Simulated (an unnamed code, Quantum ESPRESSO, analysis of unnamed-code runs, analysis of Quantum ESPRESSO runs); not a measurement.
# Reproducing a measured charge-transition level: N on an O site in ZnO (Quantum ESPRESSO), part 3 of 4

Subject: N on an O site in ZnO. Wanted: its charge-transition level, in one set-up (PBE, PseudoDojo 0.4.1 SR PBE standard, 32-site cell, PBE lattice, k: the single point 1/4 1/4 1/4 then 2x2x2 shifted, started with the impurity moved along one bond, start relaxed with the unnamed code). The model is a cell of 32 host atoms with 1 O taken out and 1 N put in. The level is the Fermi energy at which two charge states have equal formation energy, after a correction for the images of the charge. Other potentials or another program check that the number doesn't hang on one set of files.

Quantum ESPRESSO 7.5; PBE, PseudoDojo 0.4.1 SR PBE standard, 32-site cell, PBE lattice, k: the single point 1/4 1/4 1/4 then 2x2x2 shifted, started with the impurity moved along one bond, start relaxed with the unnamed code.

So far: The starting structure; Relaxation, charge 0; Single point, charge 0.

## 4. Relaxation, charge −1

Level of this step: Quantum ESPRESSO plane-wave DFT, PBE, PseudoDojo 0.4.1 SR PBE standard potentials; relaxation of all atoms of a defect supercell (Quantum ESPRESSO).

Input file pw.in:

```
&CONTROL
  calculation = 'relax'
  prefix = 'pwscf'
  outdir = './tmp'
  pseudo_dir = './pseudo'
  tprnfor = .true.
  disk_io = 'low'
  nstep = 70
  forc_conv_thr = 0.00078
  etot_conv_thr = 0.0001
/
&SYSTEM
  ibrav = 0
  nat = 32
  ntyp = 3
  ecutwfc = 84
  nbnd = 212
  occupations = 'smearing'
  smearing = 'fd'
  degauss = 0.00073499
  tot_charge = -1
  nosym = .true.
/
&ELECTRONS
  conv_thr = 3d-08
  electron_maxstep = 100
  mixing_beta = 0.5
/
&IONS
  ion_dynamics = 'bfgs'
/
ATOMIC_SPECIES
Zn    65.3800 Zn.upf
O     15.9990 O.upf
N     14.0070 N.upf
CELL_PARAMETERS angstrom
   6.5639387350    0.0000000000    0.0000000000
  -3.2819693675    5.6845377474    0.0000000000
   0.0000000000    0.0000000000   10.5563303686
ATOMIC_POSITIONS crystal
Zn     0.1628295184    0.3318264070    0.2519797423
Zn     0.3472934934    0.1711684872    0.4971867343
O      0.3302815375    0.1668100826    0.1866472745
O      0.1665303767    0.3302960857    0.4414817053
[... 7 atom lines left out ...]
O      0.1647994639    0.8331932806    0.4419862698
[... 4 atom lines left out ...]
Zn     0.6645640772    0.3353832258    0.2580583611
Zn     0.8286498015    0.1692184052    0.4969308688
O      0.8327592564    0.1658127647    0.1868169370
N      0.6679757448    0.3299539316    0.4409426190
Zn     0.6643458434    0.3339021733    0.7449919474
[... 4 atom lines left out ...]
Zn     0.8267205767    0.6504445599    0.4975636831
O      0.8325167459    0.6689899693    0.1864873615
O      0.6679441375    0.8315123620    0.4414797629
[... 3 atom lines left out ...]
O      0.6648299370    0.8307562392    0.9400617536
K_POINTS crystal
1
0.25 0.25 0.25 1.0
```

The run is started by

```
> OMP_NUM_THREADS=1 mpirun -n 4 pw.x -in pw.in > pw.out
```

The log of the run:

```text
[banner, memory and clock lines left out]
          URL

     one sub-group per band group will be used

     bravais-lattice index     =            0
     lattice parameter (alat)  =      12.4040  a.u.
     unit-cell volume          =    2658.0873 (a.u.)^3
     number of atoms/cell      =           32
     number of atomic types    =            3
     number of electrons       =       416.00
     number of Kohn-Sham states=          212
     kinetic-energy cutoff     =      84.0000  Ry
     charge density cutoff     =     336.0000  Ry
     scf convergence threshold =      3.0E-08
     mixing beta               =       0.5000
     number of iterations used =            8  plain     mixing
     energy convergence thresh.=      1.0E-04
     force convergence thresh. =      7.8E-04
     Exchange-correlation= PBE
                           (   1   4   3   4   0   0   0)
     nstep                     =           70

     celldm(1)=  12.404047  celldm(2)=   0.000000  celldm(3)=   0.000000
     celldm(4)=   0.000000  celldm(5)=   0.000000  celldm(6)=   0.000000

     crystal axes: (cart. coord. in units of alat)
               a(1) = (   1.000000   0.000000   0.000000 )
               a(2) = (  -0.500000   0.866025   0.000000 )
               a(3) = (   0.000000   0.000000   1.608231 )

     reciprocal axes: (cart. coord. in units 2 pi/alat)
               b(1) = (  1.000000  0.577350 -0.000000 )
               b(2) = (  0.000000  1.154701  0.000000 )
               b(3) = (  0.000000 -0.000000  0.621801 )

     PseudoPot. # 1 for Zn read from file:
     Zn.upf
     Pseudo is Norm-conserving + core correction, Zval = 20.0
     Generated using ONCVPSP code by D. R. Hamann
     Using radial grid of 1326 points,  6 beta functions with:
                l(1) =   0
                l(2) =   0
                l(3) =   1
                l(4) =   1
                l(5) =   2
                l(6) =   2

     PseudoPot. # 2 for O  read from file:
     O.upf
     Pseudo is Norm-conserving + core correction, Zval =  6.0
     Generated using ONCVPSP code by D. R. Hamann
     Using radial grid of  936 points,  5 beta functions with:
                l(1) =   0
                l(2) =   0
                l(3) =   1
                l(4) =   1
                l(5) =   2

     PseudoPot. # 3 for N  read from file:
     N.upf
     Pseudo is Norm-conserving + core correction, Zval =  5.0
     Generated using ONCVPSP code by D. R. Hamann
     Using radial grid of 1058 points,  4 beta functions with:
                l(1) =   0
                l(2) =   0
                l(3) =   1
                l(4) =   1

     atomic species   valence    mass     pseudopotential
     Zn               20.00    65.38000     Zn( 1.00)
     O                 6.00    15.99900     O ( 1.00)
     N                 5.00    14.00700     N ( 1.00)

     No symmetry found

   Cartesian axes

     site n.     atom                  positions (alat units)
         1        Zn     tau(   1) = (  -0.0030837   0.2873701   0.4052417  )
         2        Zn     tau(   2) = (   0.2617092   0.1482363   0.7995912  )
         3        O      tau(   3) = (   0.2468765   0.1444618   0.3001720  )
         4        O      tau(   4) = (   0.0013823   0.2860448   0.7100046  )
         5        Zn     tau(   5) = (  -0.0027878   0.2901036   1.2034760  )
         6        Zn     tau(   6) = (   0.2527919   0.1429102   1.6059498  )
         7        O      tau(   7) = (   0.2462311   0.1437092   1.1163261  )
         8        O      tau(   8) = (   0.0009432   0.2890786   1.5119262  )
         9        Zn     tau(   9) = (  -0.2555595   0.7244649   0.4061378  )
        10        Zn     tau(  10) = (   0.0007668   0.5758296   0.7982208  )
        11        O      tau(  11) = (  -0.0022523   0.5780026   0.3083687  )
        12        O      tau(  12) = (  -0.2517972   0.7215666   0.7108161  )
        13        Zn     tau(  13) = (  -0.2528832   0.7225373   1.2034508  )
        14        Zn     tau(  14) = (   0.0017689   0.5755195   1.6113466  )
        15        O      tau(  15) = (  -0.0018683   0.5776909   1.1095182  )
        16        O      tau(  16) = (  -0.2480103   0.7198352   1.5116095  )
        17        Zn     tau(  17) = (   0.4968725   0.2904504   0.4150175  )
        18        Zn     tau(  18) = (   0.7440406   0.1465474   0.7991797  )
        19        O      tau(  19) = (   0.7498529   0.1435981   0.3004448  )
        20        N      tau(  20) = (   0.5029988   0.2857485   0.7091376  )
        21        Zn     tau(  21) = (   0.4973948   0.2891678   1.1981192  )
        22        Zn     tau(  22) = (   0.7518718   0.1424860   1.6059433  )
        23        O      tau(  23) = (   0.7505551   0.1433833   1.1157986  )
        24        O      tau(  24) = (   0.5012478   0.2871593   1.5087676  )
        25        Zn     tau(  25) = (   0.2488993   0.7239479   0.4054574  )
        26        Zn     tau(  26) = (   0.5014983   0.5633015   0.8001974  )
        27        O      tau(  27) = (   0.4980218   0.5793623   0.2999148  )
        28        O      tau(  28) = (   0.2521880   0.7201108   0.7100015  )
        29        Zn     tau(  29) = (   0.2466386   0.7223263   1.2036231  )
        30        Zn     tau(  30) = (   0.5020335   0.5745803   1.6057179  )
        31        O      tau(  31) = (   0.4979145   0.5796271   1.1162344  )
        32        O      tau(  32) = (   0.2494518   0.7194560   1.5118365  )

     number of k points=     1  Fermi-Dirac smearing, width (Ry)=  0.0007
                       cart. coord. in units 2pi/alat
        k(    1) = (   0.2500000   0.4330127   0.1554503), wk =   2.0000000

     Dense  grid:   276315 G-vectors     FFT dimensions: (  75,  75, 120)

     Initial potential from superposition of free atoms

     starting charge     414.9978, renormalised to     416.0000
     Starting wfcs are  224 randomized atomic wfcs

     Self-consistent Calculation

     iteration #  1     ecut=    84.00 Ry     beta= 0.50
     Davidson diagonalization with overlap
     ethr =  1.00E-02,  avg # of iterations =  2.0

     total energy              =   -7203.29913023 Ry
     estimated scf accuracy    <       7.73695381 Ry

     iteration #  2     ecut=    84.00 Ry     beta= 0.50
     Davidson diagonalization with overlap
     ethr =  1.86E-03,  avg # of iterations =  3.0

     total energy              =   -7205.83390925 Ry
     estimated scf accuracy    <       3.01002452 Ry

     iteration #  3     ecut=    84.00 Ry     beta= 0.50
     Davidson diagonalization with overlap
     ethr =  7.24E-04,  avg # of iterations =  3.0

[...]
O                0.3316601877        0.6670682565        0.6899149150
O                0.1676040704        0.8311960756        0.9399447486
[...]
NEW-OLD atomic charge density approx. for the potential

     Self-consistent Calculation

     iteration #  1     ecut=    84.00 Ry     beta= 0.50
     Davidson diagonalization with overlap
     ethr =  1.00E-06,  avg # of iterations =  3.0

     Threshold (ethr) on eigenvalues was too large:
     Diagonalizing with lowered threshold

     Davidson diagonalization with overlap
     ethr =  2.67E-10,  avg # of iterations =  5.0

     total energy              =   -7206.28857315 Ry
     estimated scf accuracy    <       0.00000078 Ry

     iteration #  2     ecut=    84.00 Ry     beta= 0.50
     Davidson diagonalization with overlap
     ethr =  1.88E-10,  avg # of iterations =  4.0

     total energy              =   -7206.28857323 Ry
     estimated scf accuracy    <       0.00000019 Ry

     iteration #  3     ecut=    84.00 Ry     beta= 0.50
     Davidson diagonalization with overlap
     ethr =  4.47E-11,  avg # of iterations =  4.0

     total energy              =   -7206.28857325 Ry
     estimated scf accuracy    <       0.00000007 Ry

     iteration #  4     ecut=    84.00 Ry     beta= 0.50
     Davidson diagonalization with overlap
     ethr =  1.59E-11,  avg # of iterations =  4.0

     End of self-consistent calculation

          k = 0.2500 0.4330 0.1555 ( 34605 PWs)   bands (ev):

  -114.5332-114.4677-114.4671-114.4657-114.4221-114.4216-114.4173-114.4155
  -114.4104-114.4100-114.3914-114.3209-114.0720-113.9141-113.9116-113.9106
[...]
12.1869  13.0932  13.4844  13.5708

     the Fermi energy is    11.6660 ev

!    total energy              =   -7206.28857326 Ry
     estimated scf accuracy    <          6.9E-09 Ry
     smearing contrib. (-TS)   =       0.00000000 Ry
     internal energy E=F+TS    =   -7206.28857326 Ry

     The total energy is F=E-TS. E is the sum of the following terms:
     one-electron contribution =   -4990.13064057 Ry
     hartree contribution      =    2639.71140845 Ry
     xc contribution           =    -852.41712771 Ry
     ewald contribution        =   -4003.45221343 Ry

     convergence has been achieved in   4 iterations

     Forces acting on atoms (cartesian axes, Ry/au):

[...]
Total force =     0.002906     Total SCF correction =     0.000484
     SCF correction compared to forces is large: reduce conv_thr to get better values
     Energy error            =      1.4E-05 Ry
     Gradient error          =      1.4E-03 Ry/Bohr

     number of scf cycles    =   2
     number of bfgs steps    =   1

     energy             old  =   -7206.2885593967 Ry
     energy             new  =   -7206.2885732592 Ry

     CASE: energy            _new < energy            _old

     new trust radius        =       0.0023620072 bohr
     new conv_thr            =       0.0000000003 Ry

ATOMIC_POSITIONS (crystal)
[...]
NEW-OLD atomic charge density approx. for the potential

     Self-consistent Calculation

     iteration #  1     ecut=    84.00 Ry     beta= 0.50
     Davidson diagonalization with overlap
     ethr =  1.00E-06,  avg # of iterations =  3.0

     Threshold (ethr) on eigenvalues was too large:
     Diagonalizing with lowered threshold

     Davidson diagonalization with overlap
     ethr =  3.19E-10,  avg # of iterations =  6.0

     total energy              =   -7206.28858392 Ry
     estimated scf accuracy    <       0.00000100 Ry

     iteration #  2     ecut=    84.00 Ry     beta= 0.50
     Davidson diagonalization with overlap
     ethr =  2.41E-10,  avg # of iterations =  3.0

     total energy              =   -7206.28858402 Ry
     estimated scf accuracy    <       0.00000023 Ry

     iteration #  3     ecut=    84.00 Ry     beta= 0.50
     Davidson diagonalization with overlap
     ethr =  5.54E-11,  avg # of iterations =  4.0

     total energy              =   -7206.28858405 Ry
     estimated scf accuracy    <       0.00000007 Ry

     iteration #  4     ecut=    84.00 Ry     beta= 0.50
     Davidson diagonalization with overlap
     ethr =  1.72E-11,  avg # of iterations =  3.0

     total energy              =   -7206.28858406 Ry
     estimated scf accuracy    <          4.6E-09 Ry

     iteration #  5     ecut=    84.00 Ry     beta= 0.50
     Davidson diagonalization with overlap
     ethr =  1.11E-12,  avg # of iterations =  4.0

     total energy              =   -7206.28858406 Ry
     estimated scf accuracy    <          8.2E-10 Ry

     iteration #  6     ecut=    84.00 Ry     beta= 0.50
     Davidson diagonalization with overlap
     ethr =  1.97E-13,  avg # of iterations =  4.0

     End of self-consistent calculation

          k = 0.2500 0.4330 0.1555 ( 34605 PWs)   bands (ev):

  -114.5323-114.4669-114.4663-114.4649-114.4228-114.4213-114.4178-114.4161
  -114.4104-114.4098-114.3917-114.3215-114.0712-113.9139-113.9118-113.9101
[...]
4.7410   4.7644   4.7889   4.8012   4.8452   4.8627   4.8995   4.9289
     4.9680   4.9988   5.0274   5.0418   5.0825   5.0989   5.1127   5.1766
     5.3756   5.4016   5.4771   5.4981   5.5646   5.6108   5.7518   5.8053
     5.9618   6.0143   6.2373   6.2763   6.2972   6.3714   6.4098   6.5087
     6.8038   6.8767   6.9641   6.9942   7.1033   7.1290   7.1538   7.2021
     7.2892   7.3467   7.3968   7.4832   7.5317   7.5727   7.6477   7.7432
     7.8272   7.8813   7.9349   8.0133   8.0313   8.1053   8.1608   8.2510
     8.2994   8.3326   8.3607   8.4911   8.5573   9.0591   9.3895   9.4892
    12.1870  13.0929  13.4847  13.5711

     the Fermi energy is    11.6663 ev

!    total energy              =   -7206.28858406 Ry
     estimated scf accuracy    <          1.7E-10 Ry
     smearing contrib. (-TS)   =       0.00000000 Ry
     internal energy E=F+TS    =   -7206.28858406 Ry

     The total energy is F=E-TS. E is the sum of the following terms:
     one-electron contribution =   -4990.08516497 Ry
     hartree contribution      =    2639.68968086 Ry
     xc contribution           =    -852.41712899 Ry
     ewald contribution        =   -4003.47597097 Ry

     convergence has been achieved in   6 iterations

     Forces acting on atoms (cartesian axes, Ry/au):

[...]
atom   25 type  1   force =     0.00026667   -0.00023189   -0.00029759
     atom   26 type  1   force =    -0.00014288    0.00074450   -0.00030904
     atom   27 type  2   force =     0.00005248    0.00023571    0.00005934
     atom   28 type  2   force =    -0.00022237    0.00004272   -0.00005291
     atom   29 type  1   force =     0.00027583   -0.00009353   -0.00010873
     atom   30 type  1   force =    -0.00022862    0.00012764   -0.00002675
     atom   31 type  2   force =     0.00003827   -0.00005474    0.00035138
     atom   32 type  2   force =    -0.00005859    0.00008201    0.00016336

     Total force =     0.001871     Total SCF correction =     0.000091
     Energy error            =      1.1E-05 Ry
     Gradient error          =      7.4E-04 Ry/Bohr

     bfgs converged in   3 scf cycles and   2 bfgs steps
     (criteria: energy <  1.0E-04 Ry, force <  7.8E-04 Ry/Bohr)

     End of BFGS Geometry Optimization

     Final energy             =   -7206.2885840611 Ry

     File ./tmp/pwscf.bfgs deleted, as requested
Begin final coordinates

ATOMIC_POSITIONS (crystal)
[...]
Zn               0.6669177683        0.8358723299        0.2520650199
Zn               0.8268936822        0.6508593010        0.4975386467
O                0.8325543377        0.6690900651        0.1865006863
O                0.6678984525        0.8315025092        0.4414791046
Zn               0.6637656782        0.8340458028        0.7483674181
Zn               0.8337174952        0.6635006576        0.9984361872
O                0.8325432812        0.6692791665        0.6941478404
O                0.6648351849        0.8307719588        0.9401042827
End final coordinates
```

Hardly anything moved in the relaxation; the energy changed by under 0.2 meV an atom.

Neighbours of N20 at the end:

```csv
atom,distance (Å)
Zn2,1.919
Zn26,1.919
Zn18,1.921
Zn17,1.932
Zn21,3.209
O23,3.262
O19,3.270
O4,3.271
O28,3.272
O12,3.282
O7,3.295
O31,3.296
O3,3.300
O27,3.306
```

(Continued in part 4 of 4.)

[Logs are printed without paths, hosts, clocks, repeated set-up lines and the standing remarks that a program may print on its own settings, such as how far it seeks lower states.]

[Hosts, paths, dates, database ids (printed as entryN), source tags and the programs' standing remarks are cut or masked in the printed files.]

[For some hosts the program warned that the k-mesh of the response run may be too coarse for force constants and the static dielectric constant; such warnings are not shown here.]
